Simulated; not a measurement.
All numbers below come from DFT PBE, scalar-relativistic, plane waves, PAW, and for the lanthanide a 4f-in-core norm-conserving potential. All cells share a 690 eV cutoff and Γ-centred k meshes spaced about 0.3 Å⁻¹ or finer (0.25 for metals, 2π included). No spin polarisation.

These are static total energies at zero pressure.

Two forms of Ho2Sb2N were relaxed alike.

A.

```
CELL_PARAMETERS angstrom
-1.67169 3.89403 4.46493
1.67169 -3.89403 4.46493
1.67169 3.89403 -4.46493
ATOMIC_POSITIONS crystal
Ho 0.79939 0.50000 0.29939
Ho 0.20061 0.50000 0.70061
Sb 0.32816 0.82816 0.50000
Sb 0.67184 0.17184 0.50000
N 0.00000 0.00000 0.00000
```

B.

```
CELL_PARAMETERS angstrom
3.24818 0.00000 0.00000
0.00000 4.96494 4.81453
0.00000 -4.96494 4.81453
ATOMIC_POSITIONS crystal
Ho 0.50000 0.40136 0.09009
Ho 0.50000 0.09009 0.40136
Sb 0.00000 0.10458 0.80119
Sb 0.00000 0.80119 0.10458
N 0.00000 0.27599 0.27599
```

Question: Which is lower in energy, and by how much?

Answer: A is lower, by 163 meV/atom. A has space group Immm (No. 71), 23.3 Å³/atom and no gap on its mesh; B has space group Amm2 (No. 38), 31.1 Å³/atom and no gap. Counting N or Sb atoms around Ho (for each partner element, those within 1.25 times its shortest distance or 1.15 times the sum of covalent radii, where it is the nearest in units of that sum or under 1.3), A has Ho 8 and B has Ho 6. B holds Sb–Sb pairs (shortest 3.01 Å); in A the shortest Sb–Sb distance is 3.07 Å, near bonding range too. The denser one is the lower, and pressure would at first widen the difference. Both come from trial cells of a structure search.

Spin–orbit coupling, which can matter for Sb, is left out. Cells relaxed within their symmetry can be saddle points.

The lanthanide is trivalent by construction, without f bands, f moments or other valences.

Wall time of the runs, where recorded: PBE cell relaxation (2 runs, 5 atoms), 12 min each on one thread; PBE phonon run, 22 min on 3 threads. They ran on Arm Neoverse V1. Launch command of the longest: `dft run input.yaml --threads 3 --pin off --max-ram 8448MiB --backend cpu --events-out ev --progress --plain --runs-dir out`. This isn't a like-for-like benchmark. The hosts were shared with other jobs. The program was a development build.
